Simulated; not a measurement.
These are results of DFT PBE, scalar-relativistic, plane waves, PAW, and for the lanthanide a 4f-in-core norm-conserving potential, not measurements. Settings: cutoff 690 eV, Γ-centred meshes spaced at most about 0.3 Å⁻¹, and about 0.25 Å⁻¹ or finer for metals (2π included), Gaussian smearing. No spin polarisation.

Each guess is relaxed in cell and atoms at zero pressure, on a coarse mesh first where it starts far from rest and then on a converged one. The steps can't lower the symmetry of the start, but it can rise. Energies are static (0 K, no zero-point motion).

Two unrelaxed guesses for Ho3Hf:

A.

```
Ho Hf
1.0
     0.00000    3.55046    3.55046
     3.55046    0.00000    3.55046
     3.55046    3.55046    0.00000
Ho Hf
3 1
Direct
  0.25000 0.25000 0.25000
  0.75000 0.75000 0.75000
  0.50000 0.50000 0.50000
  0.00000 0.00000 0.00000
```

B.

```
Ho Hf
1.0
     5.77414    0.00000    0.00000
     0.00000    5.77414    0.00000
     0.00000    0.00000    5.77414
Ho Hf
6 2
Direct
  0.25000 0.00000 0.50000
  0.50000 0.75000 0.00000
  0.75000 0.00000 0.50000
  0.50000 0.25000 0.00000
  0.00000 0.50000 0.75000
  0.00000 0.50000 0.25000
  0.00000 0.00000 0.00000
  0.50000 0.50000 0.50000
```

Question: Which guess leads to the lower structure, and by how much?

Answer: A ends lower, by 118 meV/atom. A: Fm-3m at 22.4 Å³/atom → Fm-3m (BiF3 (D0_3) type) at 28.0 Å³/atom; B: Pm-3n at 24.1 Å³/atom → Pm-3n (A15 type) at 28.8 Å³/atom. Counting all near atoms (those within 1.25 times the shortest distance at each site; a plus sign parts nearer from farther groups), the end of A has Ho 8+6, Hf 8+6 and the end of B has Ho 2+12, Hf 12. End of A. Conventional cell: a = 7.651 Å. Ho on a site of symmetry -43m is surrounded by 4 Hf at 3.31 Å, 4 Ho at 3.31 Å and 6 Ho at 3.83 Å; Ho on a site of symmetry m-3m is surrounded by 8 Ho at 3.31 Å and 6 Hf at 3.83 Å; Hf has 8 Ho at 3.31 Å and 6 Ho at 3.83 Å. End of B. Conventional cell: a = 6.130 Å. Ho is surrounded by 2 Ho at 3.07 Å, 4 Hf at 3.43 Å and 8 Ho at 3.75 Å; Hf is surrounded by 12 Ho at 3.43 Å.

Ends held by symmetry can be saddle points. Neither end is the lowest form computed: that has the Cu3Au (L1_2) type, space group Pm-3m (No. 221) and lies 151 meV/atom below the better end. Even the lowest of the cells shown lies +0.26 eV/atom against the elements. These runs have no spin–orbit coupling, which can matter for Hf. Some structure types and database cells were kept out of the candidates from the start, so a known form may be missing.

The lanthanide is trivalent by construction, without f bands, f moments or other valences. The reference runs of the other elements, and any phases without the lanthanide, used 420 eV, which shifts energies against them by under 10 meV/atom. The lanthanide's reference is the lowest of its hcp, dhcp and fcc cells.
